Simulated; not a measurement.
# WN₂: a line through a two-coordinate scan

How does the energy of WN2 (P-6m2, No. 187; 3 atoms in the cell) vary with c/a of the conventional cell at fixed volume, at shift of N2 along [0 0 1] = 0.056 Å?

Program: an electronic-structure code. Level of theory: DFT LDA, scalar-relativistic, plane waves, PAW. These are calculated values, not measurements.

16 further runs of the same task are left out: 16 set aside as unsound or not needed.

## Step 1: The system as given

It takes space group P-6m2 (No. 187, hexagonal). The conventional cell has a = 2.878 Å, b = 2.878 Å, c = 3.867 Å, α = 90.00°, β = 90.00°, γ = 120.00°. Around W (site symmetry -6m2) lie 6 N at 2.07 Å. N (site symmetry 3m) has 1 N at 1.40 Å as nearest neighbours.

Structure file:

```xyz
3
Lattice="2.8778 0.0000 0.0000 -1.4389 2.4923 0.0000 0.0000 0.0000 3.8673" Properties=species:S:1:pos:R:3 pbc="T T T"
W     1.4389    0.8308    1.9337
N     0.0000    0.0000    3.1694
N     0.0000    0.0000    0.6980
```

It goes back to an entry of the Materials Project, which need not be the stable form.

This cell was relaxed beforehand with the same method: volume 9.25 Å³/atom, gap on the mesh 1.26 eV.

## Step 2: What is varied

Atoms count from 1 in the order of the input.

The energy is mapped over a free internal coordinate and the cell.

The axes are (1) shift of N2 along [0 0 1], its symmetry partners moved as symmetry demands (measured in the relaxed cell): 7 values from −0.168 Å; (2) c/a of the conventional cell at fixed volume: 7 values from 1.236 to 1.451.

Nothing else is relaxed (all other coordinates fixed). Energies count from the relaxed crystal. Points are written as (first, second).

## Step 3: Point (0.056 Å, 1.236)

Contents of input.yaml:

```yaml
crystal:
  lattice:
    - [2.958963998, 0.0, 0.0]
    - [-1.479481999, 2.5625379912, 0.0]
    - [0.0, 0.0, 3.6581671907]
  atoms:
    - { symbol: W, position: [0.6666666667, 0.3333333333, 0.5] }
    - { symbol: "N", position: [0.0, 0.0, 0.833996686] }
    - { symbol: "N", position: [0.0, 0.0, 0.166003314] }
basis:
  ecutwfc: 520.0
kpoints:
  mp_grid: { grid: [12, 12, 8] }
hamiltonian:
  xc: lda
  pseudopotentials: { kind: paw }
scf:
  occupations: { method: gaussian, width: 0.05 }
output:
  forces: true
  stress: true
  eigenvalues: true
```

Started as:

```sh
$ dft run input.yaml --threads 1 --pin off --max-ram 2048MiB --backend cpu --events-out ev --progress --plain --runs-dir out
```

The session goes on with these runs: the other points of the line.

Q: Predict the outcome of this session. Wanted: for each run, c/a of the conventional cell at fixed volume; energy; slope; pressure; largest force on an atom.

**Answer**, as computed:

| c/a of the conventional cell at fixed volume | step | energy (meV/atom) | slope (meV/atom per unit) | pressure (GPa) | band gap on the k-mesh (eV) | largest force on an atom (eV/Å) |
| --- | --- | --- | --- | --- | --- | --- |
| 1.236 | 3 | 293 | −3279 | 16.9 | 0.158 | 9.2 |
| 1.272 | 4 | 192 | −2361 | 11.3 | 0.191 | 7.5 |
| 1.308 | – | 123 | −1525 | 6.4 | 0.198 | 6.1 |
| 1.344 | 5 | 82 | −764 | 2.1 | 0.188 | 4.9 |
| 1.380 | – | 68 | −70 | −1.6 | 0.185 | 3.8 |
| 1.415 | 6 | 77 | 559 | −4.8 | 0.191 | 3.0 |
| 1.451 | 7 | 107 | 1132 | −7.4 | 0.204 | 2.2 |

Energies count from the relaxed crystal. Rows without a step come from runs not printed here or follow by symmetry. Slopes come from the forces (and the stress, where the cell changes), not from differences of energies.

The lowest point of the line is at 1.380, 68 meV/atom from the zero. Energies and slopes round the minimum, fitted together, put the minimum at 1.3836, with a curvature of about 18000 meV/atom per (unit)². The well is lopsided: two grid steps out, the energy rises by 56 meV/atom towards smaller values and 39 meV/atom towards larger ones. The highest point computed, at 1.236, lies 226 meV/atom above the lowest. This is one cut through a surface in two coordinates; the map's lowest point lies off it. The gap on the mesh closes on part of the grid. These runs have no spin-orbit coupling; with W it would split and shift bands.

The gaps are Kohn-Sham values of a semilocal functional, not quasiparticle or optical gaps. Such gaps usually fall short of the measured ones.

Run times: 7 timed runs behind this (inputs of 3 atoms) needed 8.3 s to 7.6 min of wall time each (median 8.6 s), on one thread of Arm Neoverse N1. Among them: LDA single point (5 runs), 8.3 to 8.7 s each; LDA cell relaxation, 24 s. Each time covers all that its run computed. The hosts were shared, and the program was a development build.
